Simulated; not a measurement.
## Infrared modes and screening in MgF2 (fluorite)

Perturbation theory with PBEsol on the PBEsol cell, ground state and force constants on an 8×8×8 mesh. Simulation only: spin-unpolarised, and no claim that this is the phase found in nature.

Space group Fm-3m (No. 225), cubic; a = 4.937 Å in the conventional setting, 10.03 Å³ an atom. Around Mg lie 8 F at 2.14 Å; around F lie 4 Mg at 2.14 Å.

```
Mg F
1.0
     0.00000    2.46871    2.46871
     2.46871    0.00000    2.46871
     2.46871    2.46871    0.00000
Mg F
1 2
Direct
  0.00000 0.00000 0.00000
  0.25000 0.25000 0.25000
  0.75000 0.75000 0.75000
```

Optical modes without the longitudinal term:
```csv
ω (cm⁻¹),degeneracy,"IR intensity, summed over the level ((D/Å)²/amu)"
252,3,20.85
391,3,0.00
```

The zone-centre optical frequencies run from 252 to 391 cm⁻¹, none imaginary (the rest of the zone wasn't tested). With the long-range field the highest mode reaches 539 cm⁻¹. Of the real levels 1 is infrared active, the strongest at 252 cm⁻¹.

ε∞: 2.17 in all directions. With the ions relaxed, ε⁰ is 9.9 in all directions. Born charges, averaged over directions: Mg +2.11, F -1.06 e.

With one polar mode in a cubic crystal the Lyddane-Sachs-Teller relation applies: (ω_LO/ω_TO)² = (538.9/251.8)² = 4.580, and ε⁰/ε∞ = 9.942/2.171 = 4.580. The refractive index √ε∞ is 1.47.

For comparison, on the r2SCAN cell the mean ε∞ is 2.06 with r2SCAN (ground state on 8×8×8; least gap 7.34 eV), 2.14 with PBE (ground state on 8×8×8; least gap 6.50 eV).

Time and hardware: 8 timed runs behind this took 1.1 to 11 s of wall time each (median 5.9 s), on 2 threads of Arm Neoverse V1. Among them: PBE band structure (3 atoms), 1.1 s; r2SCAN single point (3 atoms), 2.3 s; PBEsol relaxation (3 atoms), 3.5 s; r2SCAN relaxation (3 atoms), 7.6 s; PBE relaxation (3 atoms), 7.8 s; PBEsol phonon run, 10 s. Each time covers all that its run computed. The hosts were shared, so the times are rough. The program was a development build.
